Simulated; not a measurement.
Theory: DFT PBE, scalar-relativistic, plane waves, PAW. All cells share a 420 eV cutoff and Γ-centred k meshes spaced at most about 0.3 Å⁻¹ (about 0.25 or finer for metals, 2π included). No spin polarisation.

Temperature and zero-point effects are left out.

Problem. Which of these relaxed structures of Al4Sn3 is the lowest in energy?
A.

```
Al Sn
1.0
    -4.28587    4.28587    4.28587
     4.28587   -4.28587    4.28587
     4.28587    4.28587   -4.28587
Al Sn
8 6
Direct
  0.32914 0.50000 0.00000
  0.50000 0.00000 0.82914
  0.50000 0.00000 0.32914
  0.82914 0.50000 0.00000
  0.00000 0.32914 0.50000
  0.00000 0.82914 0.50000
  0.67086 0.67086 0.67086
  0.17086 0.17086 0.17086
  0.75000 0.87500 0.12500
  0.37500 0.25000 0.62500
  0.12500 0.75000 0.87500
  0.25000 0.62500 0.37500
  0.87500 0.12500 0.75000
  0.62500 0.37500 0.25000
```

B.

```
Al Sn
1.0
     1.83982    1.06222   13.78648
    -1.83982    1.06222   13.78648
     0.00000   -2.12444   13.78648
Al Sn
4 3
Cartesian
  0.0000 0.0000 6.0078
  0.0000 0.0000 35.3516
  0.0000 0.0000 29.5554
  0.0000 0.0000 11.8040
  0.0000 0.0000 0.0000
  0.0000 0.0000 23.5861
  0.0000 0.0000 17.7733
```

C.

```
Al Sn
1.0
     3.98455    0.00000    0.00000
     0.00000    3.43860    5.86306
     0.00000   -3.43860    5.86306
Al Sn
4 3
Direct
  0.50000 0.38854 0.38854
  0.00000 0.30171 0.71466
  0.50000 0.63772 0.63772
  0.00000 0.71466 0.30171
  0.00000 0.01524 0.48688
  0.50000 0.94018 0.94018
  0.00000 0.48688 0.01524
```

Solution. C. The next of these, A, lies 33 meV/atom higher. Forms: C Amm2; A I-43d; B R-3m. Counting all near atoms (those within 1.25 times the shortest distance at each site; a plus sign parts nearer from farther groups; a slash parts the counts of unlike sites): C has Al 9/9+1/9+2, Sn 9/4+7; A has Al 9, Sn 8; B has Al 6, Sn 6. Origin: A and B, invented; C, invented, then shaken at random and relaxed again. The lowest form computed isn't among them: it has Al and Sn ordered on fcc sites, space group R-3m (No. 166), 22.2 Å³/atom and lies 25 meV/atom below the best shown. Even the lowest of the cells shown lies +0.17 eV/atom against the elements.

For metals, differences of a few meV/atom aren't resolved. Cells relaxed within their symmetry can be saddle points. Some structure types and database cells were kept out of the candidates from the start, so a known form may be missing.
